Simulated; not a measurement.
Computed with an electronic-structure code, DFT PBE, scalar-relativistic, plane waves, PAW. Settings: cutoff 420 eV, Γ-centred meshes spaced at most about 0.3 Å⁻¹, and about 0.25 Å⁻¹ or finer for metals (2π included), Gaussian smearing. No spin polarisation.

Each guess is relaxed in cell and atoms at zero pressure, on a coarse mesh first where it starts far from rest and then on a converged one. The steps can't lower the symmetry of the start, but it can rise. Energies are static (0 K, no zero-point motion).

Two unrelaxed guesses for AlB2P3:

Guess 1.

```yaml
crystal:
  lattice:
    - [4.51544, 0.00000, 0.00000]
    - [0.00000, 4.51544, 0.00000]
    - [0.00000, 0.00000, 4.99706]
  atoms:
    - { symbol: Al, position: [0.50000, 0.50000, 0.00000] }
    - { symbol: B, position: [0.00000, 0.50000, 0.00000] }
    - { symbol: B, position: [0.50000, 0.00000, 0.00000] }
    - { symbol: P, position: [0.00000, 0.50000, 0.50000] }
    - { symbol: P, position: [0.50000, 0.00000, 0.50000] }
    - { symbol: P, position: [0.50000, 0.50000, 0.50000] }
```

Guess 2.

```yaml
crystal:
  lattice:
    - [4.14340, 0.00000, 0.00000]
    - [-2.07170, 3.58829, 0.00000]
    - [0.00000, 0.00000, 7.16019]
  atoms:
    - { symbol: Al, position: [0.00000, 0.00000, 0.23778] }
    - { symbol: B, position: [0.33333, 0.66667, 0.07324] }
    - { symbol: B, position: [0.66667, 0.33333, 0.07324] }
    - { symbol: P, position: [0.00000, 0.00000, 0.71166] }
    - { symbol: P, position: [0.33333, 0.66667, 0.65197] }
    - { symbol: P, position: [0.66667, 0.33333, 0.65197] }
```

Question: Do they relax into the same structure? If not, which is lower?

Answer: No. Guess 2 ends lower, by 0.35 eV/atom. Guess 1: P4/mmm at 17.0 Å³/atom → P4/mmm at 15.8 Å³/atom; Guess 2: P6mm at 17.7 Å³/atom → P6mm at 12.7 Å³/atom. The shortest distance is 2.24 Å (Al–P and B–P) in the end of guess 1 and 1.98 Å (B–P) in the end of guess 2. The end of guess 1 and the end of guess 2 both hold P–P nets. End of guess 1. Conventional cell: a = 4.607 Å, c = 4.479 Å. Al has 2 P at 2.24 Å and 4 B at 2.30 Å; B has 2 P at 2.24 Å and 2 Al at 2.30 Å; P on a site of symmetry mmm is surrounded by 2 B at 2.24 Å and 2 P at 2.30 Å; 1 more site not described. End of guess 2. Conventional cell: a = 4.233 Å, c = 4.903 Å. Around Al lie 1 P at 2.37 Å, 6 B at 2.46 Å and 1 P at 2.53 Å; B has 1 P at 1.98 Å, 3 B at 2.44 Å and 3 Al at 2.46 Å; around P on a site of symmetry 6mm lie 1 Al at 2.37 Å, 6 P at 2.46 Å and 1 Al at 2.53 Å; 1 more site not described.

Ends held by symmetry can be saddle points. Neither end is the lowest form computed: that has Al and B ordered on zinc blende sites, space group I-4m2 (No. 119) and lies 0.98 eV/atom below the better end. Even the lowest of the cells shown lies +0.70 eV/atom against the elements. Some types were kept out of the candidates beforehand, so the set may lack a known form.
